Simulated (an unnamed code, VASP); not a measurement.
# Cross-check of Si42H28C41 (armchair SiC ribbon N=6 H edges) between VASP and the unnamed code, part 2 of 2

One calculation is typed for both programs; each brings its own data sets. How far apart do they land? Of the first pair: The structure shown is the start of the unnamed-code relaxation below; VASP solves that cell, so the two are compared at the walk's first step.

VASP 6.6.1 and the unnamed code.

So far. Step 4 (Side by side): The forces differ by 16 meV/Å r.m.s., which is 11.4 % of the r.m.s. force of 0.139 eV/Å (both taken over all components). At the cell compared the moments add up to 2.12 μB in the unnamed code and 0.00 μB in VASP, so unlike magnetic states are compared. Step 5 (unnamed code: relaxation, PBE): This is the run of step 2 again, met here at its other cell.

## 6. VASP: single point, PBE, relaxed atoms in a fixed cell, pair 2

Level of this step: PBE, zero-moment start; plane waves and PAW (Si, C, H) (VASP).

The same cell, functional, mesh and smearing now go to VASP, with its own data sets.

Contents of INCAR:

```
SYSTEM = Si42H28C41
PREC = Accurate
ENCUT = 520
EDIFF = 1E-06
NELM = 200
ISMEAR = -1
SIGMA = 0.1
LREAL = Auto
ALGO = Normal
GGA = PE
NBANDS = 272
ISPIN = 2
MAGMOM = 0 0 0 0 0 -0 -0 -0 -0 -0 -0 -0 -0 -0 -0 -0 -0 -0 -0 -0 -0 -0 -0 0 0 -0 -0 0 -0 0 0 -0 -0 -0 -0 0 0 -0 0 0 -0 0 0 -0 0 -0 0 0 0 0 0 0 0 0 0 0 0 0 0 0 0 0 -0 0 0 -0 0 -0 0 -0 -0 -0 0 0 0 0 -0 -0 0 -0 -0 -0 0 -0 -0 -0 -0 0 -0 0 -0 -0 -0 0 -0 0 -0 0 0 0 0 -0 0 -0 -0 -0 -0 -0 -0 -0 -0
LORBIT = 11
LWAVE = .FALSE.
LCHARG = .FALSE.
ISIF = 2
LASPH = .TRUE.
GGA_COMPAT = .FALSE.
NCORE = 4
```

Contents of POSCAR:

```
Si42H28C41
1.0
   17.2100000000      0.0000000000      0.0000000000
    0.0000000000      7.0000000000      0.0000000000
    0.0000000000      0.0000000000     37.7522573086
Si C H
42 41 28
Direct
    0.2785794030      0.5000000000      0.0011119850
    0.4557415960      0.5000000000      0.0000832880
    0.6355465360      0.5000000000      0.9999912030
    0.3644790020      0.5000000000      0.0714197750
    0.5442839420      0.5000000000      0.0715118600
    0.7214461350      0.5000000000      0.0725405560
    0.2785794030      0.5000000000      0.1439691280
    0.4557415960      0.5000000000      0.1429404310
    0.6355465360      0.5000000000      0.1428483460
    0.3644790020      0.5000000000      0.2142769180
    0.5442839420      0.5000000000      0.2143690030
    0.7214461350      0.5000000000      0.2153976990
    0.2787473904      0.4969424960      0.2869219255
    0.4560440827      0.4974068133      0.2861441120
    0.6354481954      0.5065138025      0.2858526472
    0.3658934474      0.4848013755      0.3573151373
    0.5457084227      0.4971036078      0.3588262881
    0.7209253783      0.5635462507      0.3575284736
    0.2786721646      0.4813408518      0.4287839694
    0.4564591659      0.4584413854      0.4296576708
    0.6420985900      0.5121571493      0.4300126778
    0.3560037743      0.4579107478      0.5005691737
    0.5302149557      0.4019273426      0.5037533149
    0.6599356430      0.3895957475      0.4897017955
    0.2690560211      0.4848135380      0.5740099427
    0.4440245876      0.4659992988      0.5731564827
    0.6281193542      0.4661131874      0.5670309370
    0.3603796249      0.4984900712      0.6437742580
    0.5425629514      0.4903849637      0.6416240228
    0.7175001514      0.4949510525      0.6416267648
[... 75 atom lines left out ...]
    0.2035055680      0.5000000000      0.8385074780
    0.7800113710      0.5000000000      0.8466329320
    0.7965199700      0.5000000000      0.9099360490
    0.2200141670      0.5000000000      0.9180615030
    0.2035055680      0.5000000000      0.9813646210
    0.7800113710      0.5000000000      0.9894900750
```

Contents of KPOINTS:

```
Automatic mesh
0
Gamma
1 1 1
0 0 0
```

Potentials, in the order of the species: Si, C and H (PBE family, release 64).

On the command line:

```sh
$ mpirun -np 16 vasp_gam
```

The program printed:

```text
[... set-up lines as in an earlier step ...]
 entering main loop
       N       E                     dE             d eps       ncg     rms          rms(c)
DAV:   1     0.298575984916E+04    0.29858E+04   -0.13388E+05  1120   0.104E+03
DAV:   2    -0.162768105262E+03   -0.31485E+04   -0.29859E+04  1704   0.215E+02
DAV:   3    -0.760632410819E+03   -0.59786E+03   -0.59072E+03  1456   0.960E+01
DAV:   4    -0.794711780164E+03   -0.34079E+02   -0.33937E+02  1408   0.273E+01
[...]
DAV:  27    -0.667262251798E+03   -0.33121E-05   -0.18659E-07   928   0.509E-04    0.158E-04
DAV:  28    -0.667262253832E+03   -0.20346E-05   -0.15172E-07   840   0.390E-04    0.818E-05
DAV:  29    -0.667262254219E+03   -0.38645E-06   -0.50586E-08   920   0.227E-04
   1 F= -.66726225E+03 E0= -.66726140E+03  d E =-.170368E-02  mag=     0.0000
```

Parts of OUTCAR (step 6):

```text
  Total       -1.8415099      7.4980708    -10.0971777      0.0708646      0.0788991     -3.3026298
  in kB       -0.6487282      2.6414250     -3.5570400      0.0249642      0.0277946     -1.1634525
  external PRESSURE =      -0.5214477 kB  Pullay stress =       0.0000000 kB

 POSITION                                       TOTAL-FORCE (eV/Angst)
 -----------------------------------------------------------------------------------
      4.79435      3.50000      0.04198         0.007526     -0.000231     -0.040461
[...]
magnetization (x)
# of ion       s       p       d       tot
------------------------------------------
    1       -0.000  -0.000   0.000  -0.000
    2        0.000  -0.000   0.000  -0.000
    3       -0.000  -0.000   0.000  -0.000
    4        0.000  -0.000   0.000  -0.000
    5       -0.000  -0.000   0.000  -0.000
    6       -0.000  -0.000   0.000  -0.000
    7        0.000  -0.000   0.000  -0.000
    8        0.000   0.000   0.000   0.000
    9       -0.000  -0.000   0.000  -0.000
   10       -0.000  -0.000   0.000  -0.000
   11       -0.000   0.000   0.000  -0.000
   12        0.000   0.000   0.000   0.000
   13       -0.000  -0.000   0.000  -0.000
[...]
--------------------------------------------------
tot         -0.000  -0.000   0.000  -0.000

[... 2 parts as in an earlier step ...]

[... 1 further part left out ...]
[key lines of the parts left out:]
E-fermi :  -1.1729
```

## 7. Comparison

Forces on 10 of the 111 atoms, those with the largest forces and the largest differences (eV/Å; atoms numbered as in POSCAR):

```csv
atom,"unnamed code x, y, z","VASP x, y, z"
Si24,"-0.008, 0.006, 0.011","-0.024, -0.014, -0.008"
Si31,"-0.277, 0.029, 0.339","-0.286, 0.029, 0.325"
Si32,"0.203, -0.007, -0.275","0.197, -0.007, -0.275"
Si33,"-0.152, -0.017, -0.626","-0.153, -0.017, -0.625"
Si34,"-0.066, 0.007, -0.089","-0.065, 0.007, -0.083"
C52,"0.195, -0.027, 0.228","0.188, -0.027, 0.223"
C53,"0.033, 0.016, 0.141","0.031, 0.016, 0.139"
C54,"-0.128, 0.038, 0.160","-0.116, 0.038, 0.166"
H102,"0.000, 0.000, 0.000","0.025, 0.000, 0.013"
H110,"-0.012, 0.000, 0.001","0.014, 0.000, 0.014"
```

The forces differ by 9.2 meV/Å r.m.s., which is 16.5 % of the r.m.s. force of 0.056 eV/Å (both taken over all components).

## 8. What came out

* r.m.s. force difference (single point, PBE, start cell, pair 1): 16 meV/Å
* r.m.s. force difference (single point, PBE, relaxed atoms in a fixed cell, pair 2): 9.2 meV/Å

What this shows: The r.m.s. force difference is 16 meV/Å (single point, PBE, start cell, pair 1), beyond the 12 meV/Å picked in this series as the mark of a large difference. The single point, PBE, start cell, pair 1 pair compares unlike magnetic states, so its differences don't measure the programs. What causes the difference of the single point, PBE, start cell, pair 1 pair stays open here; the unnamed code's own log doubts the convergence of this run. The single point, PBE, relaxed atoms in a fixed cell, pair 2 pair compares unlike magnetic states, so its differences don't measure the programs. Such differences can come from data sets, numerical settings and the points named under the comparisons, not from the functional's error against experiment.

[Lines on the potential files, build, host, timing and source positions are cut from VASP's logs without a mark.]

[Logs are printed without paths, hosts, clocks, repeated set-up lines and the standing remarks that a program may print on its own settings, such as how far it seeks lower states.]

[Hosts, paths, dates, database ids (printed as entryN), source tags and the programs' standing remarks are cut or masked in the printed files.]

[VASP runs that did not converge can be left out without a line of their own.]
